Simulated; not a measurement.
# Phonon spectrum of PbS

Method: DFT PBE, scalar-relativistic, plane waves, PAW. Cutoff 420 eV, 6×6×6 k-points (Γ-centred), fixed occupations. No spin polarisation. Phonons by linear response, acoustic sum rule imposed.

Equilibrium structure at this level:
```xyz
4
Lattice="5.0312 0.0000 0.0000 -2.5156 4.3572 0.0000 0.0000 0.0000 6.0219" Properties=species:S:1:pos:R:3 pbc="T T T"
Pb    0.0000    2.9048    2.6299
Pb    2.5156    1.4524    5.6409
S     0.0000    2.9048    5.6391
S     2.5156    1.4524    2.6281
```

The cell was found from a structure generator's guess, not taken from experiment. Spin–orbit coupling is left out, which matters for heavy elements. The q mesh is coarse, so values between its points are rough.

Force constants from linear response on a 2×2×1 q mesh.

**Question.** Is the structure dynamically stable on this mesh?

**Answer.** Yes, on this mesh: no mode is imaginary.

**Question.** Give the frequencies (cm⁻¹; i marks imaginary ones) at the irreducible q points, in fractions of the reciprocal vectors, the Γ row without the LO field.

**Answer.**
```csv
q,star,frequencies
0.000 0.000 0.000,1,0 0 0 36 44 44 48 119 159 159 167 167
0.000 -0.500 0.000,3,11 35 43 54 82 87 94 104 108 109 188 202
```

Time and hardware: the PBE phonon run behind this took 12 min on one thread of Intel Xeon at 2.5 GHz (Skylake/Cascade Lake), with a peak memory of 1.2 GiB. Launch command: `dft run input.yaml --threads 1 --pin off --max-ram 2560MiB --backend cpu --events-out ev --progress --plain --runs-dir out`. The host was shared, and the program was a development build.
